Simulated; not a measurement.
# SiO2, before and after

The guess for SiO2 was made by a generator: 3-, 6-connected net, the two elements on its two kinds of vertex (Pnma, No. 62). Its size is a rough estimate.

POSCAR.start

```
Si O
1.0
     8.84618    0.00000    0.00000
     0.00000    2.66277    0.00000
     0.00000    0.00000    3.61891
Si O
4 8
Direct
  0.63460 0.25000 0.97800
  0.86540 0.75000 0.47800
  0.13460 0.25000 0.52200
  0.36540 0.75000 0.02200
  0.80810 0.25000 0.19980
  0.69190 0.75000 0.69980
  0.30810 0.25000 0.30020
  0.19190 0.75000 0.80020
  0.44840 0.25000 0.77120
  0.05160 0.75000 0.27120
  0.94840 0.25000 0.72880
  0.55160 0.75000 0.22880
```

Level of theory: DFT PBE, scalar-relativistic, plane waves, PAW. Cutoff 420 eV, Gaussian smearing, Γ-centred meshes. Cell and atoms relax first on a coarse mesh and then on a converged one. In between, the cell is made exact in the group found at 0.06 Å. The steps can't lower the symmetry of their start. No spin polarisation.

POSCAR.end

```
Si O
1.0
     8.76701    0.00000    0.00000
     0.00000    2.69328    0.00000
     0.00000    0.00000    4.42456
Si O
4 8
Direct
  0.63540 0.25000 0.04136
  0.86460 0.75000 0.54136
  0.13540 0.25000 0.45864
  0.36460 0.75000 0.95864
  0.77445 0.25000 0.33845
  0.72555 0.75000 0.83845
  0.27445 0.25000 0.16155
  0.22555 0.75000 0.66155
  0.46590 0.25000 0.79011
  0.03410 0.75000 0.29011
  0.96590 0.25000 0.70989
  0.53410 0.75000 0.20989
```

The symmetry stays Pnma (No. 62). The volume per atom grows by 22.6 %, from 7.1 to 8.7 Å³. The shortest distance goes from 1.73 Å (Si–O) to 1.78 Å (Si–O). The energy falls by about 0.43 eV/atom (the start's value is from the coarse mesh). The end is written in a standard setting, so origin, axes and order of atoms can differ from the start's.

```
Volume per atom                           : 8.71 Å³
Density                                   : 3.82 g/cm³
Formation energy                          : −2.541 eV/atom
Gap on the 4×8×6 mesh of the 12-atom cell : 5.62 eV
```

Energies over the elements count from the elements' standard structures at the same level (O₂ as a molecule), with no fitted energy shifts. A negative formation energy is needed for stability but isn't enough: competing phases decide.

The last run used Gaussian smearing of 0.02 eV. Kohn–Sham gaps at this level usually fall short of measured ones. Symmetry constrained the relaxation, so the result can be a saddle point. In all, the 3 runs took 3.3 min on 1 thread of Arm Neoverse V1 (shared host).
